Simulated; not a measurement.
**BaCeO3 (perovskite): a single-point run**

Wanted: a converged single-point run for BaCeO3 (perovskite), and a check of what comes out. The structure is shown as the input types it.

Method: DFT PBE, scalar-relativistic, plane waves, PAW.

## Step 1: The starting structure

Symmetry: Pm-3m, No. 221, cubic system. The conventional cell has a = 3.128 Å, b = 3.128 Å, c = 3.128 Å, α = 90.00°, β = 90.00°, γ = 90.00°. Ba (site symmetry m-3m) has 12 O at 2.21 Å as nearest neighbours. Ce (site symmetry m-3m) has 6 O at 1.56 Å as nearest neighbours. O (site symmetry 4/mmm) has 2 Ce at 1.56 Å and 4 Ba at 2.21 Å as nearest neighbours.

Coordinates:

```xyz
5
Lattice="3.1282 0.0000 0.0000 0.0000 3.1282 0.0000 0.0000 0.0000 3.1282" Properties=species:S:1:pos:R:3 pbc="T T T"
Ba    0.0000    0.0000    0.0000
Ce    1.5641    1.5641    1.5641
O     0.0000    1.5641    1.5641
O     1.5641    1.5641    0.0000
O     1.5641    0.0000    1.5641
```

## Step 2: Running it

Contents of input.yaml:

```yaml
crystal:
  lattice:
    - [3.1281751, 0.0, 0.0]
    - [0.0, 3.1281751, 0.0]
    - [0.0, 0.0, 3.1281751]
  atoms:
    - { symbol: Ba, position: [0.0, 0.0, 0.0] }
    - { symbol: Ce, position: [0.5, 0.5, 0.5] }
    - { symbol: O, position: [0.0, 0.5, 0.5] }
    - { symbol: O, position: [0.5, 0.5, 0.0] }
    - { symbol: O, position: [0.5, 0.0, 0.5] }
basis:
  ecutwfc: 420
  ecutrho_ratio: 4
kpoints:
  mp_grid: { grid: [6, 6, 6] }
hamiltonian:
  xc: pbe
scf:
  occupations: { method: gaussian, width: 0.05 }
  max_iter: 75
output:
  forces: true
  stress: true
```

Run with:

```console
$ dft run input.yaml --threads 4 --pin off --max-ram 8192MiB --backend cpu --events-out ev --progress --plain --runs-dir out
```

Q: Will this input give a usable result? If not, why, and what should change?

The program finished normally. It gives a pressure of 817 GPa, which is large; a structure far from rest gives such values too, whatever the setting.

The structure is squeezed far below its natural size. The shortest distance in the input is 1.56 Å, between atoms 2 (Ce) and 3 (O).

The cure: restore the intended size.

Cost: one of the runs behind this, the PBE single point (5 atoms in its input), took 2.2 s of wall time on 4 threads of AMD EPYC (Zen 3), with a peak memory of 0.45 GiB. The host was shared with other jobs. The program was a development build.
